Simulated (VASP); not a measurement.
# TiAl, density of states: which settings are enough?

TiAl, Pm-3m (no. 221), 2 atoms in the cell. PBE; PAW potentials Ti_sv, Al (PBE set). VASP 6.6.1.

Wanted: density of states by 0.5 eV bins within 8 %; centre of the states within 12 eV below the valence top within 0.03 eV; states at the Fermi level within 8 %.

What the run is for: density of states.

Caution: the series after EDIFF ran at its loose choice, so their scatter is partly unfinished convergence.

Centre of the states within 12 eV below the valence top: counted from the Fermi level.

POSCAR:
```
TiAl
1.0
    3.1790640000      0.0000000000      0.0000000000
    0.0000000000      3.1790640000      0.0000000000
    0.0000000000      0.0000000000      3.1790640000
Ti Al
1 1
Direct
    0.0000000000      0.0000000000      0.0000000000
    0.5000000000      0.5000000000      0.5000000000
```

The series start from Plane-wave cutoff (eV): 320; k-point mesh: 11 × 11 × 11; Energy points (NEDOS): 2001; Occupations for the DOS: ISMEAR=-5; Electronic threshold (eV): 1e-6; Precision mode (PREC): Accurate. Each series keeps the choices made before it, and each single choice may use up half of a tolerance. Times cover all steps of a run.

## Plane-wave cutoff (eV)

| Plane-wave cutoff (eV) | Density of states by 0.5 eV bins, largest deviation against the largest value | Centre of the states within 12 eV below the valence top (eV) | States at the Fermi level (states/eV/atom) | Time (s) |
|---|---|---|---|---|
| 220 | 2.6 % | -3.111 | 1.376 | 5.2 |
| 280 | 1.3 % | -3.107 | 1.442 | 8.4 |
| 320 | 1.1 % | -3.107 | 1.445 | 9.7 |
| 360 | 1.1 % | -3.107 | 1.452 | 11 |
| 440 | 0.13 % | -3.108 | 1.463 | 12 |
| 550 (reference) | 0 % | -3.108 | 1.465 | 13 |

Chosen: 280, the loosest value from which every tighter one stays within half of the tolerance.

## k-point mesh

| k-point mesh | Density of states by 0.5 eV bins, largest deviation against the largest value | Centre of the states within 12 eV below the valence top (eV) | States at the Fermi level (states/eV/atom) | Time (s) |
|---|---|---|---|---|
| 5 × 5 × 5 | 31 % | -3.050 | 1.697 | 5.7 |
| 6 × 6 × 6 | 11 % | -3.086 | 1.349 | 6.1 |
| 8 × 8 × 8 | 11 % | -3.094 | 1.472 | 7.0 |
| 9 × 9 × 9 | 6.7 % | -3.089 | 1.594 | 7.0 |
| 11 × 11 × 11 | 4.2 % | -3.107 | 1.442 | 8.4 |
| 14 × 14 × 14 | 1.5 % | -3.106 | 1.448 | 12 |
| 17 × 17 × 17 | 0.82 % | -3.108 | 1.347 | 14 |
| 20 × 20 × 20 | 0.53 % | -3.107 | 1.354 | 22 |
| 25 × 25 × 25 (reference) | 0 % | -3.105 | 1.323 | 32 |

Chosen: 17 × 17 × 17.

## Energy points (NEDOS)

| Energy points (NEDOS) | Density of states by 0.5 eV bins, largest deviation against the largest value | Centre of the states within 12 eV below the valence top (eV) | States at the Fermi level (states/eV/atom) | Time (s) |
|---|---|---|---|---|
| 301 | 7.5 % | -3.092 | 1.361 | 15 |
| 501 | 1.1 % | -3.103 | 1.376 | 15 |
| 1001 | 0.24 % | -3.107 | 1.358 | 15 |
| 2001 | 0.15 % | -3.108 | 1.347 | 14 |
| 4001 (reference) | 0 % | -3.100 | 1.352 | 15 |

Chosen: 501.

## Occupations for the DOS

| Occupations for the DOS | Density of states by 0.5 eV bins, largest deviation against the largest value | Centre of the states within 12 eV below the valence top (eV) | States at the Fermi level (states/eV/atom) | Time (s) |
|---|---|---|---|---|
| ISMEAR=-5 | 0 % | -3.103 | 1.376 | 15 |
| ISMEAR=-4 | 0 % | -3.103 | 1.376 | 14 |
| ISMEAR=0 SIGMA=0.05 | 8.5 % | -3.096 | 1.291 | 14 |
| ISMEAR=0 SIGMA=0.1 | 9.1 % | -3.099 | 1.216 | 14 |
| ISMEAR=-15 SIGMA=0.025 | 0.19 % | -3.102 | 1.376 | 15 |
| ISMEAR=1 SIGMA=0.1 | 8.4 % | -3.098 | 1.255 | 14 |

Chosen: ISMEAR=-5; no other choice that stays within half of the tolerance saves 30 % of the time.

## Electronic threshold (eV)

| Electronic threshold (eV) | Density of states by 0.5 eV bins, largest deviation against the largest value | Centre of the states within 12 eV below the valence top (eV) | States at the Fermi level (states/eV/atom) | Time (s) |
|---|---|---|---|---|
| 0.001 | 0.44 % | -3.108 | 1.373 | 12 |
| 0.0001 | 0.41 % | -3.107 | 1.373 | 13 |
| 1e-5 | 0.13 % | -3.105 | 1.375 | 15 |
| 1e-6 (reference) | 0 % | -3.103 | 1.376 | 15 |

Chosen: 0.001.

## Precision mode (PREC)

| Precision mode (PREC) | Density of states by 0.5 eV bins, largest deviation against the largest value | Centre of the states within 12 eV below the valence top (eV) | States at the Fermi level (states/eV/atom) | Time (s) |
|---|---|---|---|---|
| Normal | 0.35 % | -3.108 | 1.372 | 7.3 |
| Accurate (reference) | 0 % | -3.108 | 1.373 | 12 |

Chosen: Normal.

## All choices together

| Input | Density of states by 0.5 eV bins, largest deviation against the largest value | Centre of the states within 12 eV below the valence top (eV) | States at the Fermi level (states/eV/atom) |
|---|---|---|---|
| the program's defaults in the DOS step but for cutoff and precision (naive) | 43 % | -3.280 | 0.9119 |
| chosen settings | 2.2 % | -3.108 | 1.372 |
| reference settings throughout | 0 % | -3.099 | 1.33 |

The tolerance is met.

## The input

INCAR.step1:
```
ALGO = Normal
EDIFF = 0.001
ENCUT = 280
GGA = PE
GGA_COMPAT = False
ISMEAR = 1
LASPH = True
LCHARG = True
LMAXMIX = 4
LREAL = False
LWAVE = False
NBANDS = 24
NELM = 120
PREC = Normal
SIGMA = 0.1
```

INCAR.step2, as INCAR.step1 but for:
```
- ISMEAR = 1
- LCHARG = True
- SIGMA = 0.1
+ EMAX = 16.7789
+ EMIN = -8.2211
+ ICHARG = 11
+ ISMEAR = -5
+ LCHARG = False
+ LORBIT = 11
+ NEDOS = 501
```

KPOINTS.step1:
```
k-points
0
Gamma
  9 9 9
```

KPOINTS.step2:
```
Automatic mesh
0
Gamma
  17 17 17
  0 0 0
```

Commands (each step's output is kept before the next begins):
```
cat potpaw_PBE.64/Ti_sv/POTCAR potpaw_PBE.64/Al/POTCAR > POTCAR
cp INCAR.step1 INCAR
cp KPOINTS.step1 KPOINTS
mpirun -np 1 vasp_std > vasp.out
cp INCAR.step2 INCAR
cp KPOINTS.step2 KPOINTS
mpirun -np 1 vasp_std > vasp.out
```

The chosen input took VASP 6.6.1 7.3 s on 1 core (Intel Xeon 6975P-C (Granite Rapids)), a shared host.

## An input that fails: broadening that wipes out the structure

It runs to its end, but against the unchanged starting input it is off by 15 % in the density of states by 0.5 eV bins, 0.034 eV in the centre of the states within 12 eV below the valence top, 26 % in the states at the Fermi level.

Changes against the starting input:
```
(step 2)
- ISMEAR = -5
- NELM = 120
+ ISMEAR = 0
+ NELM = 67
+ SIGMA = 0.5
```
